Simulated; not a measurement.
Energy ranking of PdPtSe₄ structures

Theory: DFT PBE, scalar-relativistic, plane waves, PAW. Settings: cutoff 420 eV, Γ-centred meshes spaced at most about 0.3 Å⁻¹, and about 0.25 Å⁻¹ or finer for metals (2π included), Gaussian smearing. No spin polarisation.

Energies over the elements count from the elements' standard structures at the same level, with no fitted energy shifts.

Temperature and zero-point effects are left out. Only the structures computed here compete, so a lower one can exist. No dispersion correction is applied, so the spacing and binding between layers, chains or molecules are poorly described (P-3m1, P2_1/c, C2/m), and this can change margins and order among such cells. These runs have no spin–orbit coupling, which can matter for Pt. Kohn–Sham gaps at this level usually fall short of measured ones. The reference form of Se is held partly by dispersion forces, which this level lacks.

Invented guesses were relaxed alike, and ends that match in structure were merged. ΔE counts from the first row. Coordination counts Se atoms around Pd and Pt (those within 1.25 times the shortest such distance or 1.15 times the sum of covalent radii, 1.27 where that leaves under three). The ends were matched against large subsets of the Crystallography Open Database and the Materials Project, so a missing match doesn't prove that a structure is unreported.

| # | reached from | type and space group | atoms | Å³/atom | coordination | ΔE (meV/atom) | gap on mesh (eV) | in databases |
| --- | --- | --- | --- | --- | --- | --- | --- | --- |
| 1 | Pt/Pd ordered on a cell of PtSe2 | P-3m1 (No. 164) | 6 | 21.4 | Pd 6, Pt 6 | 0 | 0.00 | no match |
| 2 | Pt/Pd ordered on a cell of PdSe2 | P2_1/c (No. 14) | 12 | 26.0 | Pd 4, Pt 4 | 34 | 0.98 | no match |
| 3 | Pt/Pd ordered on a cell of PdSe2, changed on relaxing | C2/m (No. 12) | 6 | 40.2 | Pd 4, Pt 4 | 100 | 0.00 | no match |

The lowest: Space group P-3m1 (No. 164), trigonal, a = 3.793 Å, c = 10.305 Å. Around Pd lie 6 Se at 2.54 Å; around Pt lie 6 Se at 2.54 Å; Se on its first site is surrounded by 3 Pt at 2.54 Å; Se on its second site has 3 Pd at 2.54 Å. Its energy over the elements is −0.33 eV/atom. Whether it is stable depends on the other phases of the system, which aren't compared here. An observed structure of this formula, if there is one, may be missing.

```
Pd Pt Se
1.0
     3.79321    0.00000    0.00000
    -1.89660    3.28501    0.00000
     0.00000    0.00000   10.30540
Pd Pt Se
1 1 4
Direct
  0.00000 0.00000 0.50000
  0.00000 0.00000 0.00000
  0.33333 0.66667 0.12518
  0.33333 0.66667 0.62470
  0.66667 0.33333 0.37530
  0.66667 0.33333 0.87482
```

The second: Space group P2_1/c (No. 14), monoclinic, a = 5.759 Å, b = 5.920 Å, c = 9.153 Å, β = 90.6°. Pd is surrounded by 4 Se at 2.46–2.47 Å; Pt is surrounded by 4 Se at 2.45 Å; around Se on its first site lie 1 Se at 2.43 Å, 1 Pt at 2.45 Å and 1 Pd at 2.46 Å; around Se on its second site lie 1 Se at 2.43 Å, 1 Pt at 2.45 Å and 1 Pd at 2.47 Å. Counting Se atoms around Pd and Pt, the first has Pd 6, Pt 6 and the second has Pd 4, Pt 4. The second holds Se–Se pairs (shortest 2.43 Å); in the first the shortest Se–Se distance is 3.38 Å. Cells relaxed within their symmetry can be saddle points.

```yaml
crystal:
  lattice:
    - [5.75901, 0.00000, 0.00000]
    - [0.00000, 5.91988, 0.00000]
    - [-0.09315, 0.00000, 9.15266]
  atoms:
    - { symbol: Pd, position: [0.50000, 0.00000, 0.50000] }
    - { symbol: Pd, position: [0.50000, 0.50000, 0.00000] }
    - { symbol: Pt, position: [0.00000, 0.50000, 0.50000] }
    - { symbol: Pt, position: [0.00000, 0.00000, 0.00000] }
    - { symbol: Se, position: [0.38784, 0.87996, 0.08082] }
    - { symbol: Se, position: [0.88817, 0.62162, 0.91849] }
    - { symbol: Se, position: [0.61216, 0.37996, 0.41918] }
    - { symbol: Se, position: [0.11183, 0.12162, 0.58151] }
    - { symbol: Se, position: [0.88817, 0.87838, 0.41849] }
    - { symbol: Se, position: [0.38784, 0.62004, 0.58082] }
    - { symbol: Se, position: [0.11183, 0.37838, 0.08151] }
    - { symbol: Se, position: [0.61216, 0.12004, 0.91918] }
```

Some types were kept out of the candidates beforehand, so the set may lack a known form.
